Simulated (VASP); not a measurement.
TiH2:

```xyz
6
Lattice="3.0720 0.0000 0.0000 -1.5360 2.6604 0.0000 0.0000 0.0000 5.2138" Properties=species:S:1:pos:R:3 pbc="T T T"
Ti    0.0000    1.7736    1.3035
Ti    1.5360    0.8868    3.9104
H     0.0000    1.7736    3.9104
H     1.5360    0.8868    1.3035
H     0.0000    0.0000    0.0000
H     0.0000    0.0000    2.6069
```

The cell was built by a generator and needn't be a form met in nature.

```yaml
Program: VASP 6.6.1
Task: single point
Functional: PBE
Potentials_or_basis: VASP PAW PBE potentials, release 64 (Ti_sv, H)
Cutoff: 520 eV
k_mesh: 10 × 10 × 5
Occupations: fermi-dirac, width 0.05 eV
Spin: no spin polarisation
```

On this cell: pressure 0.0 GPa; largest force under 0.003 eV/Å; band gap on the k mesh none (metal or under the smearing width).

The same run follows on a disturbed copy (atoms moved at random, drawn with an rms of 0.05 Å):

```xyz
6
Lattice="3.0720 0.0000 0.0000 -1.5360 2.6604 0.0000 0.0000 0.0000 5.2138" Properties=species:S:1:pos:R:3 pbc="T T T"
Ti   -0.0026    1.8090    1.2879
Ti    1.5271    0.9054    3.9286
H    -0.0556    1.8170    3.9350
H     1.5605    0.8718    1.2599
H     0.0078    0.0055   -0.0348
H     0.0290   -0.0200    2.5481
```

Q: What changes?

A: The energy (extrapolated to zero smearing) moves by +6.3 meV/atom; pressure 0.3 GPa; largest force 0.688 eV/Å; band gap on the k mesh none (metal or under the smearing width).

Forces on the atoms (eV/Å):
```
Ti   0.231 -0.529  0.374
Ti  -0.383  0.190 -0.246
H    0.469 -0.252 -0.065
H   -0.192  0.487 -0.060
H   -0.044  0.024 -0.020
H   -0.081  0.080  0.017
```

Stress tensor (GPa, compression positive):
```
-1.37  1.53 -0.10
 1.53  2.58  0.16
-0.10  0.16 -0.31
```

Cost: of two timed runs behind this (PBE single point; inputs of 6 atoms), the shorter took 32 s of wall time and the longer 82 s, on one MPI rank of Intel Xeon 6975P-C (Granite Rapids). Launch command: `mpirun -np 1 vasp_std > vasp.out`. The hosts were shared with other jobs, which can slow a run.
